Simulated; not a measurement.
Relaxing SbRu in the wurtzite type

First guess:

```
CELL_PARAMETERS angstrom
4.44459 0.00000 0.00000
-2.22229 3.84913 0.00000
0.00000 0.00000 7.24468
ATOMIC_POSITIONS crystal
Ru 0.33333 0.66667 0.00000
Ru 0.66667 0.33333 0.50000
Sb 0.33333 0.66667 0.37600
Sb 0.66667 0.33333 0.87600
```

These are results of DFT, PBE, PAW with the program's default frozen-core files, scalar-relativistic, not measurements.

Cell and atoms relax within the symmetry of the start on a 9×9×5 k mesh with 0.05 eV Fermi–Dirac smearing.

The start is built from a prototype, known or not as a phase of this compound; the cutoff is 420 eV.

Spin–orbit coupling is left out, though it moves levels of the heavy atoms by tenths of an eV or more.

Problem. What is the pressure of the first guess?

Solution. -10.96 GPa.

Problem. What does it relax to?

Solution. a = 4.093 Å, b = 4.093 Å, c = 7.081 Å, α = 90.00°, β = 90.00°, γ = 120.00° (conventional cell), 25.69 Å³ per atom:
```
CELL_PARAMETERS angstrom
4.09325 0.00000 0.00000
-2.04662 3.54486 0.00000
0.00000 0.00000 7.08118
ATOMIC_POSITIONS crystal
Ru 0.33333 0.66667 0.00589
Ru 0.66667 0.33333 0.50589
Sb 0.33333 0.66667 0.37011
Sb 0.66667 0.33333 0.87011
```

Problem. How much energy does the relaxation release?

Solution. 214 meV/atom.

Time and hardware: the run behind this (4 atoms in its input) took 2.6 min of wall time on one thread (processor not recorded). The program was a development build.
